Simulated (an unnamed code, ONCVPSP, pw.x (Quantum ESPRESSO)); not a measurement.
## From atom to crystal: ONCV potential for Ta (Z = 73)

Ta, optimised norm-conserving Vanderbilt (ONCV), made with ONCVPSP 4.0.1.1 (patched build) (PBEsol, scalar-relativistic). Core [Kr] 4d10 4f14 5s2, reference 5p6 5d3 6s2. Waves: 6s: rc 2.45 bohr, ncon 3, nbas 8, qcut 2.4 1/bohr, 2 projectors, debl 3.9 Ha; 5p: rc 1.75 bohr, ncon 4, nbas 7, qcut 6.1 1/bohr, 2 projectors, debl 3.5 Ha; 5d: rc 2.35 bohr, ncon 3, nbas 7, qcut 5.4 1/bohr, 1 projector. Local part: polynomial inside 1.70 bohr (lpopt 1, dvloc0 -1 Ha). Core correction: Teter function, fcfact 5.75, rcfact 1.25.

Atomic tests: cutoffs needed: 11 Ha and 19 Ha (the cutoffs (Ha) at which the residual kinetic energy of the hardest occupied pseudo-wave falls to 1 and 0.1 mHa per electron) The cutoffs count occupied waves only; projector 2 of the s channel, the hardest unoccupied one, needs 44 Ha at the loose tolerance.; ghost test: no bound ghost flagged; GHOST(+) flagged for s at 34.7 eV; configuration tests: 1 of 4 tests not solved or not reliable.

Crystal test: fcc Ta in pw.x 7.5, no spin, 14³ k-points, Fermi–Dirac smearing 0.01 Ry, cutoffs 50/200 Ry. The reference is all-electron LAPW (unnamed code) with the same functional, mesh and smearing; V0 and B0 come from Birch–Murnaghan fits to the pressures at five volumes. Errors are pseudo minus all-electron; Δ is the rms difference of the E(V) curves that follow from these fits, minima aligned, over ±6 % about the mean V0. Mesh and smearing are coarse, so the numbers serve the comparison and aren't converged zero-temperature values; the lattice is a test structure that the element need not adopt.

```csv
V (Å³/atom),P all-electron (GPa),P pseudo (GPa)
17.367,10.42,8.83
17.824,4.57,3.20
18.281,-0.64,-1.84
18.738,-5.27,-6.32
19.195,-9.40,-10.32
```

All-electron: a0 = 4.177 Å (V0 = 18.22 Å³/atom), B0 = 198.7 GPa.

Pseudopotential: mean pressure error (GPa): -1.23; a0 (Å): 4.168; a0 error (%): -0.21; B0 error (%): -1.2; Δ (meV/atom): 5.0. The generator flags a localised state at positive energy (s at 35 eV). Atomic configuration tests: 1 of 4 tests not solved or not reliable.

Q: At the middle volume, how do free energy and pressure move when the wave cutoff is lowered (ecutrho kept at four times it)?

A:

```csv
cutoff (Ry),shift of F (meV/atom),shift of P (GPa)
22,+143.0,-5.36
30,+57.5,-1.38
40,+3.1,-0.15
```

The run at the middle volume (104 k-points, 6 iterations) took about 14 s on one core of a shared host (Neoverse-N1, 64 threads, 124 GiB, load 55).
